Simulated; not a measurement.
Zincblende MgSe, relaxed with r2SCAN in a plane-wave code. Space group F-43m (No. 216), cubic; conventional cell a = 5.947 Å, 26.29 Å³ an atom. Mg has 4 Se at 2.58 Å; Se has 4 Mg at 2.58 Å.

The axes x, y and z are those of this cell:
```xyz
2
Lattice="0.0000 2.9735 2.9735 2.9735 0.0000 2.9735 2.9735 2.9735 0.0000" Properties=species:S:1:pos:R:3 pbc="T T T"
Mg    0.0000    0.0000    0.0000
Se    1.4868    1.4868    1.4868
```

Unstrained: With PBE the gap is 2.647 eV and direct, at Γ. With r2SCAN the gap is 3.334 eV and direct, at Γ. With HSE06 the gap is 3.620 eV and direct, at Γ. Meshes: PBE 8×8×8, r2SCAN 8×8×8, HSE06 6×6×6. Strains are changes of length per length, and xy shears are angles. After each strain the atoms were relaxed again with r2SCAN within the symmetry that the strain leaves, so tilts or polar shifts that break it weren't tested; points keep the names that they have in the unstrained zone. Values at 0 K without nuclear motion; spin polarisation is off, and the phase may be a hypothetical one.

Question: Estimate what uniaxial +0.61 % along x, other directions held does to the gap.

Answer: PBE: the gap goes from 2.647 to 2.615 eV (-0.032 eV); with r2SCAN the top three valence levels at Γ, degenerate before, become 2+1 from the top over 17 meV. r2SCAN: the gap goes from 3.334 to 3.300 eV (-0.034 eV). HSE06: the gap goes from 3.620 to 3.585 eV (-0.035 eV). The r2SCAN energy rises by 0.2 meV an atom.

Question: Estimate what isotropic +2.39 % on every length does to the gap.

Answer: PBE: the gap goes from 2.647 to 2.350 eV (-0.297 eV). r2SCAN: the gap goes from 3.334 to 3.012 eV (-0.322 eV). HSE06: the gap goes from 3.620 to 3.294 eV (-0.326 eV). The r2SCAN energy rises by 19.5 meV an atom.

Question: Estimate what xy shear, engineering strain (angle) -2.88 % does to the gap.

Answer: PBE: the gap goes from 2.647 to 2.550 eV (-0.097 eV); with r2SCAN the top three valence levels at Γ, degenerate before, become 1+1+1 from the top over 177 meV. r2SCAN: the gap goes from 3.334 to 3.233 eV (-0.101 eV). HSE06: the gap goes from 3.620 to 3.520 eV (-0.100 eV). The r2SCAN energy rises by 1.8 meV an atom.

The runs are scalar-relativistic, without spin-orbit coupling.

The meshes of the hybrids are coarse, so their gaps aren't converged to the digits shown.

The splittings at Γ are without spin-orbit coupling, which regroups them where it is of like size or larger.

Wall-clock times with 2 atoms in the input: PBE single point (4 runs), 0.8 to 1.9 s each; r2SCAN single point (4 runs), 1.9 to 4.9 s each; HSE06 single point (4 runs), 22 to 38 s each. They ran on 4 threads of Arm Neoverse V1 (where recorded). Launch command of the longest: `dft run input.yaml --threads 4 --pin off --max-ram 4608MiB --backend cpu --events-out ev --progress --plain --runs-dir out`. This isn't a like-for-like benchmark. Some hosts were shared, and the program was a development build.
